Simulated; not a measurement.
# How far is this SnBi₂Te₄ from the hull?

Theory: DFT PBE, scalar-relativistic, plane waves, PAW. All cells share a 420 eV cutoff and Γ-centred k meshes spaced about 0.3 Å⁻¹ or finer (0.25 for metals, 2π included). No spin polarisation.

The zero of energy is the elements' standard structures at the same level; no fitted shifts are applied. The references include grey tin.

Temperature and zero-point effects are left out. Weakly bound directions are ill-defined at this level, which has no dispersion term (SnBi2Te4 R-3m, SnBi4Te7 P-3m1). Spin–orbit coupling, which can matter for Bi and Te, is left out. The reference form of Te is held partly by dispersion forces, which this level lacks.

The competitors are the elements and 14 reference phases of this chemical system (from databases or known types, among them Bi2Te, Bi2Te3, Bi4Te3, Bi8Te9, BiTe, BiTe3, Sn3Bi, Sn3Te), relaxed at the same level; other known phases may be missing.

The candidate was reached from: a cell proposed by chemical analogy.

```yaml
crystal:
  lattice:
    - [2.23534, 1.29057, 14.39238]
    - [-2.23534, 1.29057, 14.39238]
    - [0.00000, -2.58115, 14.39238]
  atoms:
    - { symbol: Sn, position: [0.00000, 0.00000, 0.00000] }
    - { symbol: Bi, position: [0.42452, 0.42452, 0.42452] }
    - { symbol: Bi, position: [0.57548, 0.57548, 0.57548] }
    - { symbol: Te, position: [0.13053, 0.13053, 0.13053] }
    - { symbol: Te, position: [0.86947, 0.86947, 0.86947] }
    - { symbol: Te, position: [0.71009, 0.71009, 0.71009] }
    - { symbol: Te, position: [0.28991, 0.28991, 0.28991] }
```

**Question.** Is it stable, and against what?

**Answer.** Too close to call. Its formation energy is -0.255 eV/atom. The lowest competing mixture at this composition is this:

| phase | space group | source | share of atoms | ΔE_f (eV/atom) |
| --- | --- | --- | --- | --- |
| SnTe | Fm-3m (No. 225) | Materials Project | 0.1429 | -0.288 |
| SnBi4Te7 | P-3m1 (No. 164) | Materials Project | 0.8571 | -0.251 |

The mixture lies at -0.256 eV/atom, and the candidate lies level with it within the noise. The same end was reached from a Materials Project cell.
